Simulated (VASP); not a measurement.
# AlP in VASP: further runs

The runs below take AlP through single point, with PBE+D3(BJ).

All numbers are computed with VASP 6.6.1; they aren't measurements. Logs are shortened: lines on timing, memory, paths and dates and some standing lists are left out, and cuts for length are marked.

### 1 The structure

The cell holds a slab with vacuum, 4 atoms: a = 3.927 Å, b = 3.927 Å, c = 17.504 Å, α = 90.00°, β = 90.00°, γ = 120.00°.

The cell was built by a generator and needn't be a form met in nature.

### 2 Single point, PBE+D3(BJ)

Input file INCAR:

```
SYSTEM = AlP
ALGO = Fast ; DIPOL = 0.5 0.5 0.357
EDIFF = 1E-6 ; ENCUT = 520
GGA = PE ; IDIPOL = 3
ISIF = 2 ; ISMEAR = 0
IVDW = 12 ; LASPH = .TRUE.
LCHARG = .FALSE. ; LDIPOL = .TRUE.
LREAL = .FALSE. ; LWAVE = .FALSE.
NBANDS = 16 ; NELM = 60
PREC = Accurate ; SIGMA = 0.05
```

Input file KPOINTS:

```
k-points
0
G
  9 9 1
  0 0 0
```

Input file POSCAR:

```
AlP
1.0
    3.9268568308      0.0000000000      0.0000000000
   -1.9634284154      3.4007577725      0.0000000000
    0.0000000000      0.0000000000     17.5035491357
Al P
2 2
Direct
    0.3333333333      0.6666666667      0.2570907172
    0.7777777778      0.2222222222      0.4571515471
    0.6666666667      0.3333333333      0.2571921005
    1.1111111111     -0.1111111111      0.4572529305
```

Potentials or basis: VASP PAW PBE potentials, release 64 (Al, P).

On the command line:

```console
$ cat potpaw_PBE.64/Al/POTCAR potpaw_PBE.64/P/POTCAR > POTCAR
$ mpirun -np 1 vasp_std > vasp.out
```

OUTCAR:

```text
SYSTEM = AlP
   EDIFF = 1E-6
   ENCUT = 520
   GGA = PE
   ISIF = 2
   ISMEAR = 0
   IVDW = 12
   LASPH = .TRUE.
   LREAL = .FALSE.
   NELM = 60
   PREC = Accurate
 IVDW          = 12

 ion  position               nearest neighbor table
   1  0.333  0.667  0.257-   3 2.27   3 2.27   3 2.27
   2  0.778  0.222  0.457-   4 2.27   4 2.27   4 2.27
   3  0.667  0.333  0.257-   1 2.27   1 2.27   1 2.27
   4  0.111  0.889  0.457-   2 2.27   2 2.27   2 2.27

  LATTYP: Found a hexagonal cell.
 ALAT       =     3.9268568308
 C/A-ratio  =     4.4573942697

  Lattice vectors:

 A1 = (   3.9268568308,   0.0000000000,   0.0000000000)
 A2 = (  -1.9634284154,   3.4007577725,   0.0000000000)
 A3 = (   0.0000000000,   0.0000000000,  17.5035491357)

Analysis of symmetry for initial positions (statically):
=====================================================================
 Subroutine PRICEL returns:
 Original cell was already a primitive cell.

 Routine SETGRP: Setting up the symmetry group for a
 hexagonal supercell.

 Subroutine GETGRP returns: Found  2 space group operations
 (whereof  2 operations were pure point group operations)
 out of a pool of 24 trial point group operations.

The static configuration has the point symmetry C_1h.

Analysis of symmetry for dynamics (positions and initial velocities):
=====================================================================
 Subroutine PRICEL returns:
 Original cell was already a primitive cell.

 Routine SETGRP: Setting up the symmetry group for a
 hexagonal supercell.

 Subroutine GETGRP returns: Found  2 space group operations
 (whereof  2 operations were pure point group operations)
 out of a pool of 24 trial point group operations.

The dynamic configuration has the point symmetry C_1h.

 Subroutine INISYM returns: Found  2 space group operations
 (whereof  2 operations are pure point group operations),
 and found     1 'primitive' translations

----------------------------------------------------------------------------------------

                                     Primitive cell

  volume of cell :     233.7475

  direct lattice vectors                    reciprocal lattice vectors
     3.926856831  0.000000000  0.000000000     0.254656598  0.147026055  0.000000000
    -1.963428415  3.400757772  0.000000000     0.000000000  0.294052110  0.000000000
     0.000000000  0.000000000 17.503549136     0.000000000  0.000000000  0.057131270

  length of vectors
     3.926856831  3.926856831 17.503549136     0.294052110  0.294052110  0.057131270

  position of ions in fractional coordinates (direct lattice)
     0.333333333  0.666666667  0.257090717
     0.777777778  0.222222222  0.457151547
     0.666666667  0.333333333  0.257192100
     0.111111111  0.888888889  0.457252930

  ion indices of the primitive-cell ions
   primitive index   ion index
                 1           1
                 2           2
                 3           3
                 4           4

----------------------------------------------------------------------------------------

 KPOINTS: k-points

Automatic generation of k-mesh.
 Grid dimensions read from file:
 generate k-points for:    9    9    1

 Generating k-lattice:

  Cartesian coordinates                     Fractional coordinates (reciprocal lattice)
     0.028295178  0.016336228  0.000000000     0.111111111  0.000000000  0.000000000
     0.000000000  0.032672457  0.000000000     0.000000000  0.111111111  0.000000000
     0.000000000  0.000000000  0.057131270     0.000000000  0.000000000  1.000000000

  Length of vectors
     0.032672457  0.032672457  0.057131270

  Shift w.r.t. Gamma in fractional coordinates (k-lattice)
     0.000000000  0.000000000  0.000000000

 Subroutine IBZKPT returns following result:
 ===========================================

 Found     25 irreducible k-points:

 Following reciprocal coordinates:
            Coordinates               Weight
  0.000000  0.000000  0.000000      1.000000
  0.111111  0.000000  0.000000      4.000000
 -0.111111  0.111111  0.000000      2.000000
  0.222222 -0.000000  0.000000      4.000000
 -0.222222  0.222222  0.000000      2.000000
  0.333333  0.000000  0.000000      4.000000
[... 16 lines left out ...]
 -0.222222 -0.444444  0.000000      4.000000
  0.444444  0.333333  0.000000      4.000000
   k-points           NKPTS =     25   k-points in BZ     NKDIM =     25   number of bands    NBANDS=     16
   number of dos      NEDOS =    301   number of ions     NIONS =      4
   total plane-waves  NPLWV = 126000
   dimension x,y,z NGX =    30 NGY =   30 NGZ =  140
   dimension x,y,z NGXF=    60 NGYF=   60 NGZF=  280
   ions per type =               2   2
   NGX,Y,Z   is equivalent  to a cutoff of  12.70, 12.70, 13.30 a.u.
   NGXF,Y,Z  is equivalent  to a cutoff of  25.40, 25.40, 26.59 a.u.
 SYSTEM =  AlP
   PREC   = accura    normal or accurate (medium, high low for compatibility)
   ISTART =      0    job   : 0-new  1-cont  2-samecut
   ICHARG =      2    charge: 1-file 2-atom 10-const
   ISPIN  =      1    spin polarized calculation?
   LNONCOLLINEAR =      F non collinear calculations
   LSORBIT =      F    spin-orbit coupling
   LASPH  =      T    aspherical Exc in radial PAW
   ENCUT  =  520.0 eV  38.22 Ry    6.18 a.u.   7.30  7.30 32.55*2*pi/ulx,y,z
   NELM   =     60;   NELMIN=  2; NELMDL= -5     # of ELM steps
   EDIFF  = 0.1E-05   stopping-criterion for ELM
   LREAL  =      F    real-space projection
   EDIFFG = 0.1E-04   stopping-criterion for IOM
   NSW    =      0    number of steps for IOM
   IBRION =     -1    ionic relax: 0-MD 1-quasi-New 2-CG
   NFREE  =      0    steps in history (QN), initial steepest desc. (CG)
   ISIF   =      2    stress and relaxation
   ISYM   =      2    0-nonsym 1-usesym 2-fastsym
   POTIM  = 0.5000    time-step for ionic-motion
   TEBEG  =    0.0;   TEEND  =   0.0 temperature during run
   PSTRESS=    0.0 pullay stress
   NELECT =      16.0000    total number of electrons
   NUPDOWN=      -1.0000    fix difference up-down
   EMIN   =  10.00;   EMAX   =-10.00  energy-range for DOS
   EFERMI =   0.00;   METHOD = LEGACY
   ISMEAR =     0;   SIGMA  =   0.05  broadening in eV -4-tet -1-fermi 0-gaus
   EFERMI_NEDOS =   21; number of points for ismear=-14 and -15
   IALGO  =     68    algorithm
   IMIX   =      4    mixing-type and parameters
     AMIX     =   0.40;   BMIX     =  1.00
     AMIX_MAG =   1.60;   BMIX_MAG =  1.00
  volume/ion in A,a.u.               =      58.44       394.35
  Fermi-wavevector in a.u.,A,eV,Ry     =   0.669678  1.265507  6.101781  0.448468
  Thomas-Fermi vector in A             =   1.744965
   LORBIT       =      0    0 simple, 1 ext, 2 COOP (PROOUT), +10 PAW based schemes
   GGA     = PE    functional components
   LHFCALC =     F    Hartree Fock is set to
   AEXX    =    0.0000 exact exchange contribution
   IVDW    =    12    specifies the selected vdW correction
   LEPSILON=     F    determine dielectric tensor
   LRPA    =     F    only Hartree local field effects (RPA)
 non-spin polarized calculation
 RMM-DIIS sequential band-by-band and
 Gauss-broadening in eV      SIGMA  =   0.05
  energy-cutoff  :      520.00
  volume of cell :      233.75
 maximum number of plane-waves:      6335
 NGX is ok and might be reduce to    30
   NGX = 15   NGY = 15   NGZ = 65

 dipolmoment           0.000000      0.000000     -0.000024 electrons x Angstroem

 number of electron      15.9999999 magnetization

 dipolmoment           0.000000      0.000000      0.019534 electrons x Angstroem

 Free energy of the ion-electron system (eV)
  ---------------------------------------------------
  ext. energy  EPLUGINS =         0.00000000
  ---------------------------------------------------
  free energy    TOTEN  =       -18.71610997 eV

  energy without entropy =      -18.71610997  energy(sigma->0) =      -18.71610997

 E-fermi :  -1.3021     XC(G=0):  -4.0894

 val. band max:       -1.5575807277   @ k =   0.4444   0.4444   0.0000
 cond. band min:       0.0242766046   @ k =   0.4444   0.4444   0.0000
 fundamental gap:      1.5818573323
 Fermi energy:        -1.3020975309

 k-point     1 :       0.0000    0.0000    0.0000
  band No.  band energies     occupation
      1     -12.7520      2.00000
      2     -12.3049      2.00000
      3      -4.6944      2.00000
      4      -2.9964      2.00000
      5      -2.9762      2.00000
      6      -2.8655      2.00000
[... 8 lines left out ...]
     15       2.8831      0.00000
     16       3.0903      0.00000

 k-point     2 :       0.1111    0.0000    0.0000
  band No.  band energies     occupation
      1     -12.6383      2.00000
      2     -12.1973      2.00000
      3      -4.5794      2.00000
      4      -3.7777      2.00000
      5      -3.4545      2.00000
      6      -3.1196      2.00000
[... 8 lines left out ...]
     15       3.2018      0.00000
     16       3.2590      0.00000

 k-point     3 :      -0.1111    0.1111    0.0000
  band No.  band energies     occupation
      1     -12.6391      2.00000
      2     -12.1960      2.00000
      3      -4.5820      2.00000
      4      -3.7587      2.00000
      5      -3.4791      2.00000
      6      -3.1573      2.00000
[... 8 lines left out ...]
     15       3.2435      0.00000
     16       3.3088      0.00000
[... 362 lines left out ...]
 k-point    23 :      -0.2222   -0.4444    0.0000
  band No.  band energies     occupation
      1     -11.2611      2.00000
      2     -10.9705      2.00000
      3      -7.0801      2.00000
      4      -6.8409      2.00000
      5      -5.1654      2.00000
      6      -4.8902      2.00000
[... 8 lines left out ...]
     15       4.6721      0.00000
     16       4.9112      0.00000

 k-point    24 :       0.4444    0.3333    0.0000
  band No.  band energies     occupation
      1     -11.2793      2.00000
      2     -10.9459      2.00000
      3      -7.1534      2.00000
      4      -6.7764      2.00000
      5      -5.1632      2.00000
      6      -4.8886      2.00000
[... 8 lines left out ...]
     15       4.6572      0.00000
     16       5.1875      0.00000

 [... further k-points ...]

------------------------ aborting loop because EDIFF is reached ----------------------------------------

 vacuum level on the upper side and lower side of the slab       (xc-potential included)        -0.060        -0.316

 Edisp (eV)   -0.75520

 E8    (eV) :    -0.3253

  FORCE on cell =-STRESS in cart. coord.  units (eV):
  Direction    XX          YY          ZZ          XY          YZ          ZX
  --------------------------------------------------------------------------------------
  -------------------------------------------------------------------------------------
  Total      -0.17386     0.26842    -0.47177     0.38302     0.07167    -0.12414
  in kB      -1.19167     1.83982    -3.23369     2.62535     0.49127    -0.85090
  external pressure =       -0.86 kB  Pullay stress =        0.00 kB

 VOLUME and BASIS-vectors are now :
 -----------------------------------------------------------------------------
  energy-cutoff  :      520.00
  volume of cell :      233.75
      direct lattice vectors                 reciprocal lattice vectors
     3.926856831  0.000000000  0.000000000     0.254656598  0.147026055  0.000000000
    -1.963428415  3.400757772  0.000000000     0.000000000  0.294052110  0.000000000
     0.000000000  0.000000000 17.503549136     0.000000000  0.000000000  0.057131270

 POSITION                                       TOTAL-FORCE (eV/Angst)
 -----------------------------------------------------------------------------------
     -0.00000      2.26717      4.50000        -0.097084      0.056051      0.162725
      2.61790      0.75572      8.00177        -0.062682      0.036189     -0.246766
      1.96343      1.13359      4.50177         0.132641     -0.076581     -0.033842
     -1.30895      3.02290      8.00355         0.027124     -0.015660      0.117882
 -----------------------------------------------------------------------------------
    total drift:                               -0.000013      0.000007      0.000075

  FREE ENERGIE OF THE ION-ELECTRON SYSTEM (eV)
  ---------------------------------------------------
  free  energy   TOTEN  =       -19.4713137484 eV

  energy  without entropy=      -19.4713137484  energy(sigma->0) =      -19.47131375

 vacuum level on the upper side and lower side of the slab         3.544         3.293
```

It took 91 s on 1 thread of Intel Xeon 6975P-C (Granite Rapids), shared host; peak memory 0.37 GiB.

Results:

```yaml
Free_energy: -19.4713 eV
Largest_force: 0.257 eV/Å
Band_gap_on_the_k_mesh: 1.58 eV, direct
Dispersion_energy_per_atom: -0.189 eV
```

Forces in eV/Å, atoms in the order of the input:
```
Al  -0.097  0.056  0.163
Al  -0.063  0.036 -0.247
P    0.133 -0.077 -0.034
P    0.027 -0.016  0.118
```

### 3 Single point, PBE+D3(BJ)

Input file INCAR:

```
SYSTEM = AlP
  PREC = Accurate
  ENCUT = 520
  EDIFF = 1E-6
  ISMEAR = 0
  SIGMA = 0.05
  LREAL = .FALSE.
  LASPH = .TRUE.
  NELM = 80
  ALGO = Normal
  ISIF = 2
  LWAVE = .FALSE.
  LCHARG = .TRUE.
  LDIPOL = .TRUE.
  IDIPOL = 3
  DIPOL = 0.5 0.5 0.357
  GGA = PE
  IVDW = 12
  LELF = .TRUE.
  LVHAR = .TRUE.
  LVACPOTAV = .TRUE.
  NBANDS = 16
```

Input file KPOINTS:

```
Automatic mesh
0
G
  9 9 1
  0 0 0
```

Input file POSCAR:

```
AlP
1.0
    3.9268568308      0.0000000000      0.0000000000
   -1.9634284154      3.4007577725      0.0000000000
    0.0000000000      0.0000000000     17.5035491357
Al P
2 2
Direct
    0.3333333333      0.6666666667      0.2570907172
    0.6666666667      0.3333333333      0.4571515471
    0.6666666667      0.3333333333      0.2571921005
    1.0000000000      0.0000000000      0.4572529305
```

Potentials or basis: VASP PAW PBE potentials, release 64 (Al, P).

On the command line:

```console
$ cat potpaw_PBE.64/Al/POTCAR potpaw_PBE.64/P/POTCAR > POTCAR
$ mpirun -np 1 vasp_std > vasp.out
```

Wall time 46 s (1 thread of Intel Xeon 6975P-C (Granite Rapids), shared host); peak memory 0.35 GiB.

The run converged. Its results:

* Free energy: -19.4995 eV
* Largest force: 0.296 eV/Å
* Band gap on the k mesh: 1.78 eV, indirect (least direct gap 1.96 eV)
* Dispersion energy per atom: -0.189 eV
* Ionisation potential of the upper face: 5.49 eV

Forces on the atoms (eV/Å):
```
Al   0.000  0.000  0.138
Al   0.000  0.000 -0.296
P    0.000  0.000  0.033
P    0.000  0.000  0.125
```

Levels at points of the mesh, in eV from the valence-band top:
| k point | band 4 | band 5 | band 6 | band 7 | band 8 | band 9 | band 10 | band 11 | band 12 | band 13 |
| --- | --- | --- | --- | --- | --- | --- | --- | --- | --- | --- |
| (0.00, 0.00, 0.00) | -1.33 | -1.33 | -1.10 | -0.85 | -0.85 | 2.11 | 2.62 | 4.18 | 4.18 | 4.34 |

As with any semilocal functional, this PBE gap is likely too small.
